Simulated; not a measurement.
Level of theory: DFT PBE, scalar-relativistic, plane waves, PAW. Settings: cutoff 420 eV, Γ-centred meshes spaced at most about 0.3 Å⁻¹, and about 0.25 Å⁻¹ or finer for metals (2π included), Gaussian smearing. No spin polarisation.

All energies are static (0 K, no zero-point motion).

Question: Order these relaxed structures of Na₂ZrO₂ by energy, lowest first, with the energy over the lowest of them.
A. Space group I4/mmm (No. 139), tetragonal, a = 3.393 Å, c = 13.723 Å. Na is surrounded by 5 O at 2.42–2.45 Å, 4 Na at 3.09 Å, 4 Na at 3.39 Å and 4 Zr at 3.44 Å; Zr has 2 O at 1.98 Å, 4 Zr at 3.39 Å and 8 Na at 3.44 Å; around O lie 1 Zr at 1.98 Å and 5 Na at 2.42–2.45 Å.
B. Space group Cmmm (No. 65), orthorhombic, a = 3.332 Å, b = 16.188 Å, c = 3.289 Å. Na is surrounded by 4 O at 2.39 Å, 4 Na at 3.29–3.33 Å and 4 Zr at 3.40 Å; Zr has 2 O at 1.98 Å, 4 Zr at 3.29–3.33 Å and 8 Na at 3.40 Å; O is surrounded by 1 Zr at 1.98 Å and 4 Na at 2.39 Å.

Answer: A (0 meV/atom), B (85 meV/atom). Counting O atoms around Na and Zr (those within 1.25 times the shortest such distance or 1.15 times the sum of covalent radii, 1.27 where that leaves under three): A has Na 5, Zr 2; B has Na 4, Zr 2. Both come from invented guesses. The lowest form computed isn't among them: it has space group P-3m1 (No. 164), 15.9 Å³/atom and lies 245 meV/atom below the best shown.

Cells relaxed within their symmetry can be saddle points. Some candidate types were left out of the draw beforehand, so a known form may be missing.
